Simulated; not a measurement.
An input:

```yaml
crystal:
  lattice:
    - [-1.8647409428, 1.8647409428, 1.8647409428]
    - [1.8647409428, -1.8647409428, 1.8647409428]
    - [1.8647409428, 1.8647409428, -1.8647409428]
  atoms:
    - { symbol: Sc, position: [0.0, 0.0, 0.0] }
hamiltonian:
  xc: pbe
  pseudopotentials:
    kind: paw
    paw:
      Sc: "pseudopotentials/Sc.paw"
basis:
  ecutwfc: 420
  fft_grid_basis: typed
kpoints:
  mp_grid: { grid: [14, 14, 14], shift: [0, 0, 0] }
magnetization:
  spin_polarized: false
scf:
  occupations: { method: fermi_dirac, width: 0.1 }
  lower_state_search: "off"
output:
  stress: true
```

and its output:

```
Engine: dft, x86_64-unknown-linux-gnu
Pseudopotentials: kind: paw
Pseudopotential: Sc, paw, valence charge 11, recommended cutoff 420 eV (normal) 
Functional definition: PBE
  parameter kappa = 0.804
  parameter beta = 0.06672455060314922
  exchange = pbe_x(kappa = kappa, mu = beta*pi^2/3)
  correlation = pbe_c(beta = beta)
Crystal: 1 atoms, lattice volume = 25.937 Å³
Basis set: ecut = 420 eV, 531 PW (Γ)
Bands: 10, of which v1, the nominal top of the filled ones, is band 6 counted from 1 (5 counted from 0)
Symmetry: 48 space group operations
Space group: Im-3m (ITA 229), of the structure as read, at distance tolerance 3.0e-5 Å
k-points: 104 of 2744
Non-local potential: Sc, projectors of the file, l = 0: 3, l = 1: 2, l = 2: 3, l = 3: 1
PAW form: soft (Blöchl's): semilocal exchange-correlation on the pseudo side does not see the compensation charge
PAW one-centre angular grid: Sc, 590 points (default); XC on 64 Gauss nodes
Initial density: superposition of atomic densities (neutral atoms: chi_scale 0, normalization atom), corrected by the library's trained network
Initial wavefunctions: pseudopotential atomic-orbital guess
Functional: x = pbe(κ = 0.804, μ = 0.2195149727645171), c = pbe(β = 0.06672455060314922)
SCF iter   1: F=—  HF=-2135.740660 eV  |F-HF|=—  |Δ(HF+E_count)|=         —  Δρ=1.30e-3  dr2=4.54e-4  ethr=1.77e-3  ⟨swp⟩=4.1  Hψ=5360  notcnv=0
SCF iter   2: F=—  HF=-2135.740263 eV  |F-HF|=—  |Δ(HF+E_count)|=   3.97e-4  Δρ=5.81e-4  dr2=3.45e-5  ethr=4.12e-6  ⟨swp⟩=2.5  Hψ=2341  notcnv=0
SCF iter   3: F=—  HF=-2135.740289 eV  |F-HF|=—  |Δ(HF+E_count)|=   2.64e-5  Δρ=2.28e-4  dr2=7.03e-6  ethr=3.13e-7  ⟨swp⟩=2.2  Hψ=1620  notcnv=0
iter 4 did not close the SCF: its close was put off for the readings that it lacked (scf_convergence_deferred on its scf_iter line)
SCF iter   4: F=-2135.740296 eV  HF=-2135.740296 eV  |F-HF|=2.94e-8  |Δ(HF+E_count)|=   6.58e-6  Δρ=2.09e-5  dr2=9.05e-8  ethr=6.39e-8  ⟨swp⟩=2.2  Hψ=1308  notcnv=0
iter 5 did not close the SCF: its close was put off for the readings that it lacked (scf_convergence_deferred on its scf_iter line)
SCF iter   5: F=-2135.740296 eV  HF=-2135.740296 eV  |F-HF|=4.25e-8  |Δ(HF+E_count)|=   2.45e-8  Δρ=1.30e-5  dr2=6.35e-8  ethr=8.23e-10  ⟨swp⟩=3.0  Hψ=1705  notcnv=0
SCF iter   6: F=-2135.740296 eV  HF=-2135.740296 eV  |F-HF|=7.94e-9  |Δ(HF+E_count)|=   1.59e-8  Δρ=5.64e-6  dr2=1.20e-8  ethr=5.77e-10  ⟨swp⟩=2.0  Hψ=3094  notcnv=0
SCF 1 converged in 6 iterations: F = -2135.740296 eV  dr2 = 1.20e-8
SCF converged after 6 iterations
Free energy (F): -2135.740296 eV
Harris-Foulkes:  -2135.740296 eV  (|F-HF|=7.94e-9)
Internal energy: -2135.657485 eV  (E = F + TS)
E sigma→0 (E₀):  -2135.698890 eV
Entropy (-TS):   -0.082811 eV (-82.811 meV/atom)
Fermi energy:    8.785926 eV
--- Per-component energies (eV) ---
  E_band       = -176.343623
  E_kinetic    = 259.358169
  E_local      = -863.121463  (includes V_loc(G=0)·N_el)
  E_nonlocal   = 82.953401
  E_hartree    = 294.268026
  E_xc         = -103.693410
  E_vxc        = -128.282776  (∫ρ·V_xc dr)
  E_paw        = -955.325012  (= ΣΔE_a)
  E_vpaw       = -115.790448  (= ΣTr[D̂ρ^β])
  E_aug_tail   = 0.000009  (compensation charges beyond the density's cutoff)
  E_ewald      = -850.097204
  E_smearing   = -0.082811  (= −TS)
  E_closure    = 0.000000  (closes the sum)
  Σ components = -2135.740296   (vs F -2135.740296, Δ=0.00e0)
--- Stress (GPa, compression-positive) ---
       -1.924899      -0.000000       0.000000
        0.000000      -1.924899       0.000000
       -0.000000      -0.000000      -1.924899
  P = ⅓ Tr σ = -1.9249 GPa (-19.249 kbar)
```

Time and hardware: the PBE equation of state behind this took 2.4 s of wall time on one thread (processor not recorded). The program was a development build.
